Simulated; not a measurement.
## GaPH₂: a layer's gap in an electric field

A free-standing slab of GaPH₂, 4 atoms in a cell of 3.878 × 3.878 Å, 3.76 Å thick (chair type), built from a prototype, its stability not tested in these runs. The program: PBE+D3(BJ), PAW, 420 eV, 9×9×1 mesh. A field x is applied in the vacuum along the normal, atoms held; the gap is the least over mesh and band path.

```
x (V/Å) gap y (eV)
  -0.20       2.499
   0.10       2.485
   0.20       2.478
   0.35           ?
```

Q: Fit y = E0 + c1 x + c2 x² to the other rows, say what c1 and c2 tell, and predict the missing gap.

A: As many rows as coefficients, so the curve passes through them. y = 2.4908 − 0.052500 x − 0.058333 x². The linear term, -0.052 eV per V/Å, needs a layer whose two sides differ, so that the two edge states have their centres apart along the normal; the quadratic term, 7 meV at the largest field, is too small for rows at 1 meV to fix. At x = 0.35 the fit asked for gives 2.465 eV. The run gave 2.459 eV, so the fit is 0.006 eV too high, small in itself but 15 % of the span of the series.

Semilocal functionals give gaps under the measured ones; changes of the gap mostly carry over better.

Timing: 4 timed runs behind this (PBE+D3(BJ) single point; inputs of 4 atoms) took 15 to 16 s of wall time each, on one thread (processor not recorded). Launch command: `dft run input.yaml --threads 1 --pin off --max-ram 3072MiB --backend cpu --events-out ev --progress --plain --runs-dir out`. The program was a development build.
